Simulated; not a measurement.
input.yaml

```yaml
crystal:
  lattice:
    - [2.8199648757, 0.0, 0.0]
    - [-1.4099824378, 2.4421612201, 0.0]
    - [0.0, 0.0, 4.7169915874]
  atoms:
    - { symbol: Pd, position: [0.3333333333, 0.6666666667, 0.25], spin: 0.44 }
    - { symbol: Pd, position: [0.6666666667, 0.3333333333, 0.75], spin: 0.44 }
hamiltonian:
  xc: r2scan
  pseudopotentials:
    kind: paw
    paw:
      Pd: "pseudopotentials/Pd.paw"
basis:
  ecutwfc: 500
  fft_grid_basis: typed
kpoints:
  mp_grid: { grid: [15, 15, 8], shift: [0, 0, 0] }
magnetization:
  spin_polarized: true
scf:
  occupations: { method: fermi_dirac, width: 0.05 }
  lower_state_search: "off"
output:
  stress: true
```

Output

```
Engine: dft, x86_64-unknown-linux-gnu
Pseudopotentials: kind: paw
Pseudopotential: Pd, paw, valence charge 18, recommended cutoff 500 eV (meta_gga) 
Functional definition: r2SCAN
  parameter k0 = 0.174
  parameter k1 = 0.065
  parameter a1 = 4.9479
  exchange = r2scan_x(k0 = k0, k1 = k1, a1 = a1)
  correlation = r2scan_c
Crystal: 2 atoms, lattice volume = 32.485 Å³
Basis set: ecut = 500 eV, 809 PW (Γ), exchange–correlation on 96×96×144 points (64 copies of the dense FFT grid, shifted against one another)
Bands: 23, of which v1, the nominal top of the filled ones, is band 18 counted from 1 (17 counted from 0)
Symmetry: 24 space group operations
Space group: P63/mmc (ITA 194), of the structure as read, at distance tolerance 3.2e-5 Å
Magnetic group: BNS 194.263 (UNI 1493), of the structure as read, at distance tolerance 3.2e-5 Å
k-points: 135 of 1800
Non-local potential: Pd, projectors of the file, l = 0: 2, l = 1: 2, l = 2: 2, l = 3: 1
PAW form: soft (Blöchl's): semilocal exchange-correlation on the pseudo side does not see the compensation charge
PAW frozen core: Pd, regenerated for the run's functional (the file was generated under x = pbe(κ = 0.804, μ = 0.2195149727645171), c = pbe(β = 0.06672455060314922))
PAW one-centre angular grid: Pd, 590 points (default); XC on 160 Gauss nodes
Initial density: superposition of atomic densities (chi_scale 0.1, normalization cell)
Starting moments: Σ|m| = 0.88 μB on 2 of 2 sites
Initial wavefunctions: pseudopotential atomic-orbital guess
Functional: x = r2scan, c = r2scan; τ floored in thin density (d = 2e-4 eV/Å³)
SCF iter   1: F=-13968.759116 eV  HF=-13972.604794 eV  |F-HF|=3.85e0  |Δ(HF+E_count)|=         —  Δρ=6.37e-2 (↑6.25e-2 ↓6.37e-2)  dr2=5.47e0  dr2_τ=3.09e-2  dr2_m=5.63e-3  M=0.846 μB ∫|m|=0.873 μB  β_m=1.00  ethr=3.10e-3  ⟨swp⟩=4.9  Hψ=25443  notcnv=0
spin=Collinear: Kerker preconditioning applied to the charge; magnetization (m = ρ↑ − ρ↓) channel mixes plain (no charge-response kernel on spin).
SCF iter   2: F=-13970.636924 eV  HF=-13971.623908 eV  |F-HF|=9.87e-1  |Δ(HF+E_count)|=   9.81e-1  Δρ=3.72e-2 (↑3.33e-2 ↓3.72e-2)  dr2=1.76e0  dr2_τ=1.92e-2  dr2_m=1.58e-3  M=0.855 μB ∫|m|=0.927 μB  β_m=1.00  ethr=3.10e-3  ⟨swp⟩=2.6  Hψ=13655  notcnv=0  defer=96  κ⁻¹=1.0e0(r=1)
SCF iter   3: F=-13971.348538 eV  HF=-13971.284321 eV  |F-HF|=6.42e-2  |Δ(HF+E_count)|=   3.40e-1  Δρ=1.18e-2 (↑1.16e-2 ↓1.18e-2)  dr2=8.98e-2  dr2_τ=9.08e-3  dr2_m=3.52e-4  M=0.823 μB ∫|m|=0.916 μB  β_m=0.30  ethr=3.10e-3  ⟨swp⟩=2.1  Hψ=11177  notcnv=0  defer=96  κ⁻¹=1.4e-3(r=2)
SCF iter   4: F=-13971.346727 eV  HF=-13971.357266 eV  |F-HF|=1.05e-2  |Δ(HF+E_count)|=   7.29e-2  Δρ=4.77e-3 (↑4.47e-3 ↓4.77e-3)  dr2=2.03e-2  dr2_τ=4.79e-4  dr2_m=2.72e-4  M=0.817 μB ∫|m|=0.904 μB  β_m=0.30  ethr=2.49e-4  ⟨swp⟩=3.0  Hψ=14676  notcnv=0  defer=118  κ⁻¹=1.1e-5(r=3)
SCF iter   5: F=-13971.352014 eV  HF=-13971.356631 eV  |F-HF|=4.62e-3  |Δ(HF+E_count)|=   6.34e-4  Δρ=2.84e-3 (↑2.74e-3 ↓2.84e-3)  dr2=8.85e-3  dr2_τ=2.82e-4  dr2_m=1.24e-4  M=0.826 μB ∫|m|=0.916 μB  β_m=1.00  ethr=5.63e-5  ⟨swp⟩=2.1  Hψ=12009  notcnv=0  defer=118  κ⁻¹=7.2e-6(r=4)
SCF iter   6: F=-13971.356768 eV  HF=-13971.356706 eV  |F-HF|=6.19e-5  |Δ(HF+E_count)|=   7.43e-5  Δρ=7.48e-4 (↑7.06e-4 ↓7.48e-4)  dr2=4.91e-4  dr2_τ=6.75e-5  dr2_m=2.20e-5  M=0.822 μB ∫|m|=0.917 μB  β_m=0.30  ethr=2.46e-5  ⟨swp⟩=2.0  Hψ=12675  notcnv=0  defer=118  κ⁻¹=6.3e-7(r=5)
SCF iter   7: F=-13971.355441 eV  HF=-13971.357697 eV  |F-HF|=2.26e-3  |Δ(HF+E_count)|=   9.91e-4  Δρ=1.82e-3 (↑1.57e-3 ↓1.82e-3)  dr2=3.11e-3  dr2_τ=4.99e-5  dr2_m=1.47e-5  M=0.825 μB ∫|m|=0.921 μB  β_m=1.00  ethr=1.36e-6  ⟨swp⟩=2.0  Hψ=12946  notcnv=0  defer=118  κ⁻¹=5.3e-8(r=6)
SCF iter   8: F=-13971.357077 eV  HF=-13971.356975 eV  |F-HF|=1.02e-4  |Δ(HF+E_count)|=   7.22e-4  Δρ=3.06e-4 (↑2.85e-4 ↓3.06e-4)  dr2=9.25e-5  dr2_τ=1.26e-5  dr2_m=1.75e-6  M=0.823 μB ∫|m|=0.921 μB  β_m=0.30  ethr=1.36e-6  ⟨swp⟩=2.0  Hψ=12079  notcnv=0  defer=118  κ⁻¹=5.0e-8(r=7)
SCF iter   9: F=-13971.357075 eV  HF=-13971.357079 eV  |F-HF|=3.60e-6  |Δ(HF+E_count)|=   1.04e-4  Δρ=2.85e-4 (↑2.77e-4 ↓2.85e-4)  dr2=8.17e-5  dr2_τ=7.00e-7  dr2_m=9.05e-7  M=0.823 μB ∫|m|=0.921 μB  β_m=1.20  ethr=2.57e-7  ⟨swp⟩=1.0  Hψ=6166  notcnv=0  defer=118
Mixer restart at iter 9: flushing history
spin-set hold released at iteration 9 (site moments contracting): the magnetisation degrees of freedom join the quasi-Newton model from the next iteration; the mixer history was flushed
SCF iter  10: F=-13971.357111 eV  HF=-13971.357089 eV  |F-HF|=2.25e-5  |Δ(HF+E_count)|=   1.02e-5  Δρ=1.50e-4 (↑1.30e-4 ↓1.50e-4)  dr2=2.09e-5  dr2_τ=4.01e-7  dr2_m=7.39e-8  M=0.823 μB ∫|m|=0.922 μB  β_m=1.20  ethr=2.27e-7  ⟨swp⟩=1.7  Hψ=7451  notcnv=0  defer=118  κ⁻¹=1.0e0(r=1)
SCF iter  11: F=-13971.357124 eV  HF=-13971.357114 eV  |F-HF|=9.65e-6  |Δ(HF+E_count)|=   2.54e-5  Δρ=3.38e-5 (↑3.38e-5 ↓2.37e-5)  dr2=4.23e-7  dr2_τ=1.84e-8  dr2_m=4.32e-8  M=0.823 μB ∫|m|=0.922 μB  β_m=1.20  ethr=5.80e-8  ⟨swp⟩=2.7  Hψ=10701  notcnv=0  defer=118  κ⁻¹=1.2e-2(r=2)
SCF iter  12: F=-13971.357124 eV  HF=-13971.357121 eV  |F-HF|=3.20e-6  |Δ(HF+E_count)|=   6.92e-6  Δρ=1.93e-5 (↑1.93e-5 ↓1.90e-5)  dr2=1.56e-7  dr2_τ=7.88e-9  dr2_m=1.19e-8  M=0.823 μB ∫|m|=0.922 μB  β_m=1.20  ethr=2.78e-10  ⟨swp⟩=4.0  Hψ=19652  notcnv=0  κ⁻¹=1.7e-3(r=3)
SCF iter  13: F=-13971.357124 eV  HF=-13971.357124 eV  |F-HF|=3.46e-7  |Δ(HF+E_count)|=   3.04e-6  Δρ=1.14e-5 (↑1.14e-5 ↓1.09e-5)  dr2=5.44e-8  dr2_τ=1.91e-9  dr2_m=1.57e-9  M=0.823 μB ∫|m|=0.922 μB  β_m=1.20  ethr=2.78e-10  ⟨swp⟩=4.0  Hψ=19372  notcnv=0  κ⁻¹=1.8e-4(r=4)
SCF iter  14: F=-13971.357124 eV  HF=-13971.357124 eV  |F-HF|=5.78e-8  |Δ(HF+E_count)|=   3.22e-7  Δρ=5.47e-6 (↑5.47e-6 ↓4.03e-6)  dr2=1.08e-8  dr2_τ=1.92e-10  dr2_m=5.01e-10  M=0.823 μB ∫|m|=0.922 μB  ethr=1.51e-10  ⟨swp⟩=3.8  Hψ=18249  notcnv=0
SCF 1 converged in 14 iterations: F = -13971.357124 eV  dr2 = 1.08e-8
this state was not tested for a lower state beside it, because the mixer in use, unlike msr1, does not test its closes by its own steps (another_mixer; see scf.mixing.algorithm and scf.lower_state_search)
SCF converged after 14 iterations
Magnetization: 0.8232 μB (18.4116 up, 17.5884 down)
Absolute magnetization: 0.9220 μB (∫|ρ↑−ρ↓|, with the PAW one-centre terms)
Spin contamination: 0.0058 ħ² per cell (⟨S²⟩ above its minimum at these occupations)
Per-site moments (μB) at R_I (Å): [(0.4343046182370995, 1.16323551121767), (0.43430461823709926, 1.16323551121767)]
Free energy (F): -13971.357124 eV
Harris-Foulkes:  -13971.357124 eV  (|F-HF|=5.78e-8)
Internal energy: -13971.332846 eV  (E = F + TS)
E sigma→0 (E₀):  -13971.344985 eV
Entropy (-TS):   -0.024279 eV (-12.139 meV/atom)
Fermi energy:    17.252324 eV
--- Per-component energies (eV) ---
  E_band       = -383.686650
  E_kinetic    = 1027.342506
  E_local      = -3777.629557  (includes V_loc(G=0)·N_el)
  E_nonlocal   = 436.175096
  E_hartree    = 1527.143546
  E_xc         = -318.752418
  E_vxc        = -462.123918  (∫ρ·V_xc dr)
  E_paw        = -7544.400686  (= ΣΔE_a)
  E_vpaw       = -695.749004  (= ΣTr[D̂ρ^β])
  E_aug_tail   = 0.000212  (compensation charges beyond the density's cutoff)
  E_vtau       = 34.011230  (kinetic-family band-sum trace: ∫τ·v_τ [+ j·A + Jᵃ·Aᵃ] dr)
  E_ewald      = -5320.307371
  E_core_change = -0.904173  (= ΣΔE_core)
  E_smearing   = -0.024279  (= −TS)
  E_closure    = -0.000000  (closes the sum)
  Σ components = -13971.357124   (vs F -13971.357124, Δ=0.00e0)
--- Stress (GPa, compression-positive) ---
      -11.416660       0.000000       0.000000
        0.000000     -11.416660       0.000000
        0.000000       0.000000     -11.069506
  P = ⅓ Tr σ = -11.3009 GPa (-113.009 kbar)
```

Command:

```sh
dft run input.yaml --threads 1 --pin off --max-ram 3584MiB --backend cpu --events-out ev --progress --plain --runs-dir out
```

On 1 thread of Intel(R) Xeon(R) Platinum 8259CL CPU @ 2.50GHz (Skylake/Cascade Lake) (shared host) this took about 41 s of wall time and 41 s of CPU time.
